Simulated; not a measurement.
Computed with DFT PBE, scalar-relativistic, plane waves, PAW. Several structures of SnBi₃O were relaxed, and the powder pattern of one of them was computed from 10° to 70° in 2θ (λ = 1.5406 Å; lines under 1 % are left out).

Cu Kα1 powder pattern (kinematic, no thermal factors).
```csv
2θ (°),relative intensity
15.17,4
22.75,63
26.44,1
27.46,5
30.62,100
35.15,3
38.49,100
46.46,11
47.30,2
54.44,20
56.67,36
59.74,29
62.03,1
63.76,13
68.63,19
```

**Question.** Which structure gives it?
A. Space group Pm-3m (No. 221), cubic, a = 5.055 Å. Sn is surrounded by 12 Bi at 3.57 Å; Bi has 2 O at 2.53 Å, 4 Sn at 3.57 Å and 8 Bi at 3.57 Å; O has 6 Bi at 2.53 Å.
B. Space group P6/mmm (No. 191), hexagonal, a = 6.737 Å, c = 3.906 Å. Around Sn lie 2 O at 1.95 Å and 6 Bi at 3.37 Å; around Bi lie 4 Bi at 3.37 Å, 2 Sn at 3.37 Å, 4 O at 3.89 Å and 2 Bi at 3.91 Å; O has 2 Sn at 1.95 Å, 12 Bi at 3.89 Å and 2 O at 3.91 Å.
C. Space group P4/mmm (No. 123), tetragonal, a = 6.159 Å, c = 4.183 Å. Sn has 8 Bi at 3.72 Å and 2 Sn at 4.18 Å; Bi on a site of symmetry mmm has 2 Bi at 3.08 Å, 4 O at 3.72 Å and 4 Sn at 3.72 Å; O has 2 Bi at 2.09 Å; 1 more site not described.
D. Space group P4mm (No. 99), tetragonal, a = 5.038 Å, c = 8.323 Å. Around Sn lie 1 O at 1.98 Å and 4 Bi at 3.26 Å; Bi on a site of symmetry 2mm is surrounded by 2 Sn at 3.26 Å, 2 Bi at 3.29 Å and 4 Bi at 3.56 Å; around O lie 1 Sn at 1.98 Å and 1 Bi at 2.17 Å; 1 more site not described.

**Answer.** B. Its strongest line, at 2θ = 38.49°, has d = λ/(2 sin θ) = 2.337 Å and is the (2 0 1) reflection of the conventional P6/mmm cell with a = 6.737 Å, c = 3.906 Å. The others have their strongest lines at 30.6° (A); 29.0° (C); 10.6° (D).

The cells needn't be stable.
